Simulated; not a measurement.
# FeSi2: stress in a strained cell

FeSi2 is deformed so: zz strain of +1 %. What stress and forces result, by LAPW, PAW and all-electron datasets made for the crystal?

Method: DFT PBEsol, scalar-relativistic.

### 1 The structure to begin with

Symmetry: P4/mmm, No. 123, tetragonal system. The conventional cell has a = 2.684 Å, b = 2.684 Å, c = 5.128 Å, α = 90.00°, β = 90.00°, γ = 90.00°. Around Fe (site symmetry 4/mmm) lie 8 Si at 2.35 Å and 4 Fe at 2.68 Å. Si (site symmetry 4mm) has 4 Fe at 2.35 Å and 6 Si at 2.36 to 2.77 Å as nearest neighbours.

Structure file:

```cif
data_structure
_symmetry_space_group_name_H-M 'P4/mmm'
_symmetry_Int_Tables_number 123
_cell_length_a 2.6840
_cell_length_b 2.6840
_cell_length_c 5.1280
_cell_angle_alpha 90.000
_cell_angle_beta 90.000
_cell_angle_gamma 90.000
_cell_volume 36.94
loop_
_atom_site_label
_atom_site_type_symbol
_atom_site_symmetry_multiplicity
_atom_site_Wyckoff_symbol
_atom_site_fract_x
_atom_site_fract_y
_atom_site_fract_z
_atom_site_occupancy
Fe1 Fe 1 a 0.00000 0.00000 0.00000 1
Si1 Si 2 h 0.50000 0.50000 0.27000 1
```

The file gives the conventional cell by its symmetry; the runs use the cell typed in the input.

Atoms are numbered in the order of the input: Fe1, Si2, Si3.

### 2 The deformed structure

Space group P4/mmm before, P4/mmm after.

### 3 LAPW, all electrons

input.yaml reads:

```yaml
crystal:
  lattice:
    - [2.684, 0.0, 0.0]
    - [0.0, 2.684, 0.0]
    - [0.0, 0.0, 5.17928]
  atoms:
    - { symbol: Fe, position: [0.0, 0.0, 0.0], spin: 3.0 }
    - { symbol: Si, position: [0.5, 0.5, 0.27] }
    - { symbol: Si, position: [0.5, 0.5, 0.73] }
magnetization:
  spin_polarized: true
kpoints:
  mp_grid: { grid: [14, 14, 7] }
  band_path:
    path:
      - [0.0, 0.0, 0.0]
      - [0.0, 0.5, 0.0]
      - [0.5, 0.5, 0.0]
      - [0.0, 0.0, 0.0]
      - [0.0, 0.0, 0.5]
      - [0.0, 0.5, 0.5]
      - [0.5, 0.5, 0.5]
      - [0.0, 0.0, 0.5]
      - [0.0, 0.5, 0.0]
    npoints: 5
scf:
  occupations: { method: fermi_dirac, width: 0.08 }
hamiltonian:
  xc: pbesol
  pseudopotentials: { kind: all_electron, lapw: { basis_error: 0.0005 } }
output:
  forces: true
  stress: true
  eigenvalues: true
```

On the command line:

```console
> dft run input.yaml --threads 1 --pin off --max-ram 6144MiB --backend cpu --events-out ev --progress --plain --runs-dir out
```

### 4 PAW on the default files

input.yaml reads:

```yaml
crystal:
  lattice:
    - [2.684, 0.0, 0.0]
    - [0.0, 2.684, 0.0]
    - [0.0, 0.0, 5.17928]
  atoms:
    - { symbol: Fe, position: [0.0, 0.0, 0.0], spin: 3.0 }
    - { symbol: Si, position: [0.5, 0.5, 0.27] }
    - { symbol: Si, position: [0.5, 0.5, 0.73] }
magnetization:
  spin_polarized: true
kpoints:
  mp_grid: { grid: [14, 14, 7] }
scf:
  occupations: { method: fermi_dirac, width: 0.08 }
hamiltonian:
  xc: pbesol
  pseudopotentials: { kind: paw }
output:
  forces: true
  stress: true
  eigenvalues: true
  efg: { contact_densities: true }
```

### 5 Datasets made for this crystal

input.yaml, as its differences from that of step 4:

```diff
@@ -17,3 +17,3 @@
   xc: pbesol
-  pseudopotentials: { kind: paw }
+  pseudopotentials: { kind: all_electron, datasets: crystal }
 output:
```

(Steps that only read results are left out.)

Before running it: what results should come out? Wanted: pressure; largest shear or deviatoric stress.

As calculated:

| quantity | value |
| --- | --- |
| pressure | LAPW -3.63, PAW -3.65, crystal datasets -3.63 GPa |
| largest shear or deviatoric stress (LAPW) | 3.39 GPa |

The largest part of the stress beyond the pressure is 3.39 GPa in size, in the zz component; the atoms are carried along and not relaxed. No run of the undeformed cell stands beside it, so the pressure holds what the given cell had before the change. PAW: stress within 0.03 GPa of LAPW, forces within 1 meV/Å. Crystal datasets: stress within 0.01 GPa of LAPW, forces within 1 meV/Å.

Timing: 3 timed runs behind this (inputs of 3 atoms) took 10 to 62 s of wall time each, on one thread of Intel Xeon 6975P-C (Granite Rapids). The hosts were shared, so the times are rough. The program was a development build.
